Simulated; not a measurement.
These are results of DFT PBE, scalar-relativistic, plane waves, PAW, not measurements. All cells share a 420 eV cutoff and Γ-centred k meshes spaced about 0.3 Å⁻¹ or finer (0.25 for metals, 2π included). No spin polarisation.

These are static total energies at zero pressure.

Two relaxed structures of SnGe2:

A.

Space group P-3m1 (No. 164). a = 4.292 Å, b = 4.292 Å, c = 10.534 Å, α = 90.00°, β = 90.00°, γ = 120.00°
```csv
atom,site,symmetry,x,y,z
Sn,2c,3m.,0.0000,0.0000,0.8636
Ge,2d,3m.,0.3333,0.6667,0.7734
Ge,2d,3m.,0.3333,0.6667,0.5363
```

B.

Space group P-3m1 (No. 164). a = 3.975 Å, b = 3.975 Å, c = 5.070 Å, α = 90.00°, β = 90.00°, γ = 120.00°
```
atom  site  symmetry       x       y       z
  Sn    1a      -3m. 0.0000  0.0000  0.0000
  Ge    2d       3m. 0.3333  0.6667  0.3798
```

**Question.** Which form is favoured at zero pressure, and by what margin per atom?

**Answer.** A is lower, by 118 meV/atom. A has Sn and Ge ordered on diamond sites, space group P-3m1 (No. 164), 28.0 Å³/atom and no gap on its mesh; B has space group P-3m1 (No. 164), 23.1 Å³/atom and no gap. Counting Ge atoms around Sn (those within 1.25 times the shortest such distance or 1.15 times the sum of covalent radii), A has Sn 3 and B has Sn 6. The lower one is the more open, so pressure narrows the difference. Even the lower one lies +0.04 eV/atom against the reference forms of the elements (uncorrected), so neither is stable at this level. Both come from trial cells of a structure search.

The zero gap of P-3m1 at 28.0 Å³/atom may come from the functional, which often closes small gaps. With atoms moved at random, A came back. B had no clear such test and can be a saddle point.

Wall-clock times, where recorded: PBE cell relaxation (2 runs, 3 to 6 atoms), 1.8 to 7.5 min each on one thread; PBE phonon run, 24 min on 3 threads. They ran on Intel Xeon at 2.5 GHz (Skylake/Cascade Lake). Launch command of the longest: `dft run input.yaml --threads 3 --pin off --max-ram 7680MiB --backend cpu --events-out ev --progress --plain --runs-dir out`. Each time covers all that its run computed. The hosts were shared, and the program was a development build.
